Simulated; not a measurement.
# Is this MgCd₅O₆ stable against decomposition?

Theory: DFT PBE, scalar-relativistic, plane waves, PAW. All cells share a 420 eV cutoff and Γ-centred k meshes spaced at most about 0.3 Å⁻¹ (about 0.25 or finer for metals, 2π included). No spin polarisation.

Formation energies are uncorrected and refer to the elements' standard structures at the same level (O₂ as a molecule).

Temperature and zero-point effects are left out.

The competitors are the elements and 14 reference phases of this chemical system (from databases or known types, among them CdO, CdO2, Mg15Cd, Mg2Cd, Mg3Cd, Mg5Cd, Mg7Cd, MgCd), relaxed at the same level; other known phases may be missing.

The candidate was reached from: Mg and Cd ordered on rock salt sites.

```
CELL_PARAMETERS angstrom
3.30297 0.00000 0.00000
-1.65149 2.86046 0.00000
0.00000 0.00000 16.38925
ATOMIC_POSITIONS crystal
Mg 0.00000 0.00000 0.50000
Cd 0.66667 0.33333 0.65744
Cd 0.33333 0.66667 0.34255
Cd 0.66667 0.33333 0.17126
Cd 0.00000 0.00000 0.00000
Cd 0.33333 0.66667 0.82874
O 0.33333 0.66667 0.56919
O 0.66667 0.33333 0.43081
O 0.00000 0.00000 0.25708
O 0.33333 0.66667 0.08568
O 0.66667 0.33333 0.91432
O 0.00000 0.00000 0.74292
```

**Question.** Into what would it decompose?

**Answer.** Its formation energy is -1.259 eV/atom. The lowest competing mixture at this composition is this:

| phase | space group | source | share of atoms | ΔE_f (eV/atom) |
| --- | --- | --- | --- | --- |
| CdO | Fm-3m (No. 225) | textbook type | 0.8333 | -1.010 |
| MgO | Fm-3m (No. 225) | Materials Project | 0.1667 | -2.685 |

The mixture lies at -1.289 eV/atom, and the candidate lies 30 meV/atom above it. The candidate matches no cell in the subsets of the Crystallography Open Database and the Materials Project at hand. That margin is within the range where metastable phases are often made. Checks: no imaginary mode at Γ (other wave vectors untested).
